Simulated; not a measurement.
## NiAs-type LaSb

The computed numbers are results of PBE, scalar-relativistic (no spin polarisation) in a plane-wave PAW code at 420 eV, Γ-centred 8×8×4 mesh, 0.05 eV Gaussian smearing; PAW files: the program's generated set soft_2.

```cif
data_structure
_symmetry_space_group_name_H-M 'P6_3/mmc'
_symmetry_Int_Tables_number 194
_cell_length_a 4.5725
_cell_length_b 4.5725
_cell_length_c 8.0367
_cell_angle_alpha 90.000
_cell_angle_beta 90.000
_cell_angle_gamma 120.000
_cell_volume 145.52
loop_
_atom_site_label
_atom_site_type_symbol
_atom_site_symmetry_multiplicity
_atom_site_Wyckoff_symbol
_atom_site_fract_x
_atom_site_fract_y
_atom_site_fract_z
_atom_site_occupancy
La1 La 2 a 0.00000 0.00000 0.00000 1
Sb1 Sb 2 c 0.33333 0.66667 0.25000 1
```

This is a trial structure; measured cells of the compound in the Crystallography Open Database are in space group Fm-3m (rock salt).

Problem. Which orbitals carry the states at the Fermi level, and how many states are there?

Solution. Within 0.1 eV of it: La 5d 56 %, Sb 5p 31 %, La 4f 12 % (shares among the projected shells; no valence p shell of La is among them). The Fermi level sits on a steep edge: the density of states is 0.2, 0.2 and 0.5 states/eV per cell at −0.1, 0 and +0.1 eV.

Density of states (tetrahedra, averaged over 0.5 eV; states/eV per cell of 4 atoms; energy in eV from the Fermi level; projections on Löwdin-orthogonalised atomic orbitals, summed over sites):

```csv
E,total,La 4f,La 5d,Sb 5p,La 6s,La 5p
-3.10,0.3,0.0,0.1,0.2,0.1,0.0
-2.60,3.1,0.0,0.7,1.7,0.5,0.0
-2.10,4.1,0.0,1.1,2.4,0.4,0.1
-1.60,5.0,0.1,1.7,2.9,0.1,0.1
-1.10,7.0,0.2,2.0,4.5,0.1,0.1
-0.60,4.2,0.3,1.0,2.8,0.0,0.1
-0.10,0.4,0.1,0.2,0.2,0.0,0.0
0.40,1.8,0.2,1.4,0.2,0.0,0.0
0.90,2.6,0.5,1.8,0.1,0.0,0.0
1.40,8.9,5.0,3.3,0.2,0.1,0.0
1.90,47.4,44.0,2.7,0.2,0.1,0.0
2.40,5.9,3.1,2.4,0.2,0.0,0.0
```

Formal charges La³⁺, Sb³⁻ balance and leave closed shells on every ion, yet the run finds no gap: the anions' valence bands overlap the cations' empty bands by 0.3 eV on the mesh. Semilocal functionals make gaps too small, by up to about 1 eV in such compounds, so the real crystal may have a narrow gap or be a semimetal.

For elements this heavy, spin–orbit coupling would shift levels and gaps; it isn't included here.

The PBE single point behind this (4 atoms in its input) took 37 s of wall time on 2 threads of Arm Neoverse V2, with a peak memory of 0.71 GiB. Command: `dft run input.yaml --threads 2 --pin off --max-ram 2662MiB --backend cpu --events-out ev --progress --plain --runs-dir out`. The host was shared, so the time is rough. The program was a development build.
